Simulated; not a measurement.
From formation energies to a reaction energy: AlIn2N3

Theory: DFT PBE, scalar-relativistic, plane waves, PAW. All cells share a 420 eV cutoff and Γ-centred k meshes spaced at most about 0.3 Å⁻¹ (2π included). No spin polarisation.

The zero of energy is the elements' standard structures at the same level (N₂ as a molecule); no fitted shifts are applied.

These are static total energies at zero pressure.

A trial structure of AlIn2N3 (reached from: Al and In ordered on zinc blende sites; relaxed: space group P3m1 (No. 156), a = 3.411 Å, c = 8.450 Å) has a formation energy of -0.259 eV/atom. At its composition the lowest mixture among the elements and 5 reference phases computed alike (others may be missing) consists of these:

```csv
phase,source,ΔE_f (eV/atom)
In (solid),element,-0.002
N2 (gas),element,0.000
AlN (P6_3mc),COD,-1.368
```

The lowest database cell of In (-0.002) lies slightly below the reference, hence the non-zero entry.

**Question.** Write the balanced decomposition and find its energy per atom, per formula unit and per mole of formula units.

**Answer.** Balancing Al, In and N gives AlIn2N3 → 2 In + N2 + AlN. The left side holds 6 atoms, and the products take 2/6 (In), 2/6 (N2) and 2/6 (AlN) of them. The mixture therefore lies at 2/6 × (-0.002) + 2/6 × (0.000) + 2/6 × (-1.368) = -0.457 eV/atom. The reaction energy is -0.457 − (-0.259) = -0.198 eV/atom. Times 6 atoms that is -1.188 eV per AlIn2N3, and times 96.485 it is -115 kJ per mole of AlIn2N3. Decomposition is downhill, so the trial structure is unstable against this mixture. Entropy of the gas would favour the products further at finite temperature.
